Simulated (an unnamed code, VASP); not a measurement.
One calculation of ZrS2, two programs

```xyz
3
Lattice="3.6492 0.0000 0.0000 -1.8246 3.1603 0.0000 0.0000 0.0000 23.3346" Properties=species:S:1:pos:R:3 pbc="T T T"
Zr    0.0000    0.0000    5.9587
S     0.0000    2.1069    7.4173
S     1.8246    1.0534    4.5000
```

Alike in both runs: task single point; functional PBE; dispersion D3(BJ); k mesh 9 × 9 × 1; occupations gaussian, width 0.05 eV; no spin polarisation.

|  | VASP | unnamed code |
| --- | --- | --- |
| version | VASP 6.6.1 | unnamed code |
| potentials or method | VASP PAW PBE potentials, release 64 (Zr_sv, S) | scalar-relativistic, plane waves, PAW |
| plane-wave cutoff (eV) | 520 | 420 |
| valence electrons in the cell | 24 | 24 |

```tsv
	VASP	unnamed code	unnamed code less VASP
gap on the k mesh at the Fermi level (eV)	1.13	1.13	+0.002
least direct gap on the mesh (eV)	1.69	1.68	-0.005
```
